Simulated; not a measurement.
Theory: DFT PBE, scalar-relativistic, plane waves, PAW. Several structures of GeCl5 were relaxed, and the powder pattern of one of them was computed from 10° to 70° in 2θ (λ = 1.5406 Å; lines under 1 % are left out).

Cu Kα1 powder pattern (kinematic, no thermal factors).
| 2θ (°) | relative intensity |
| --- | --- |
| 13.12 | 37 |
| 16.66 | 100 |
| 20.53 | 16 |
| 22.83 | 35 |
| 26.43 | 32 |
| 28.40 | 4 |
| 30.89 | 3 |
| 33.70 | 6 |
| 33.80 | 28 |
| 35.20 | 4 |
| 36.75 | 22 |
| 40.10 | 7 |
| 41.76 | 10 |
| 43.96 | 3 |
| 46.64 | 23 |
| 47.60 | 18 |
| 48.12 | 8 |
| 48.67 | 2 |
| 49.87 | 10 |
| 50.10 | 9 |
| 51.46 | 7 |
| 54.41 | 3 |
| 54.77 | 2 |
| 55.73 | 2 |
| 58.77 | 1 |
| 58.84 | 10 |
| 59.28 | 4 |
| 59.76 | 2 |
| 60.80 | 6 |
| 63.16 | 4 |
| 64.38 | 15 |
| 65.15 | 2 |
| 66.02 | 2 |
| 68.85 | 7 |

Question: Which structure gives it?
A.

```cif
data_structure
_symmetry_space_group_name_H-M 'P6/mmm'
_symmetry_Int_Tables_number 191
_cell_length_a 5.7139
_cell_length_b 5.7139
_cell_length_c 7.2562
_cell_angle_alpha 90.000
_cell_angle_beta 90.000
_cell_angle_gamma 120.000
_cell_volume 205.17
loop_
_atom_site_label
_atom_site_type_symbol
_atom_site_symmetry_multiplicity
_atom_site_Wyckoff_symbol
_atom_site_fract_x
_atom_site_fract_y
_atom_site_fract_z
_atom_site_occupancy
Ge1 Ge 1 a 0.00000 0.00000 0.00000 1
Cl1 Cl 3 f 0.50000 0.00000 0.00000 1
Cl2 Cl 2 e 0.00000 0.00000 0.30698 1
```

B.

```cif
data_structure
_symmetry_space_group_name_H-M 'P6_3/mmc'
_symmetry_Int_Tables_number 194
_cell_length_a 7.7827
_cell_length_b 7.7827
_cell_length_c 8.6452
_cell_angle_alpha 90.000
_cell_angle_beta 90.000
_cell_angle_gamma 120.000
_cell_volume 453.49
loop_
_atom_site_label
_atom_site_type_symbol
_atom_site_symmetry_multiplicity
_atom_site_Wyckoff_symbol
_atom_site_fract_x
_atom_site_fract_y
_atom_site_fract_z
_atom_site_occupancy
Ge1 Ge 2 c 0.33333 0.66667 0.25000 1
Cl1 Cl 6 h 0.65741 0.82870 0.25000 1
Cl2 Cl 4 f 0.33333 0.66667 0.51766 1
```

C.

```cif
data_structure
_symmetry_space_group_name_H-M 'P-6m2'
_symmetry_Int_Tables_number 187
_cell_length_a 4.6088
_cell_length_b 4.6088
_cell_length_c 10.6009
_cell_angle_alpha 90.000
_cell_angle_beta 90.000
_cell_angle_gamma 120.000
_cell_volume 195.00
loop_
_atom_site_label
_atom_site_type_symbol
_atom_site_symmetry_multiplicity
_atom_site_Wyckoff_symbol
_atom_site_fract_x
_atom_site_fract_y
_atom_site_fract_z
_atom_site_occupancy
Ge1 Ge 1 a 0.00000 0.00000 0.00000 1
Cl1 Cl 1 b 0.00000 0.00000 0.50000 1
Cl2 Cl 1 d 0.33333 0.66667 0.50000 1
Cl3 Cl 2 g 0.00000 0.00000 0.78816 1
Cl4 Cl 1 c 0.33333 0.66667 0.00000 1
```

Answer: B. Its strongest line, at 2θ = 16.66°, has d = λ/(2 sin θ) = 5.315 Å and is the (1 0 1) reflection of the conventional P6_3/mmc cell with a = 7.783 Å, c = 8.645 Å. The others have their strongest lines at 12.2° (A); 22.3° (C).

The cells needn't be stable.
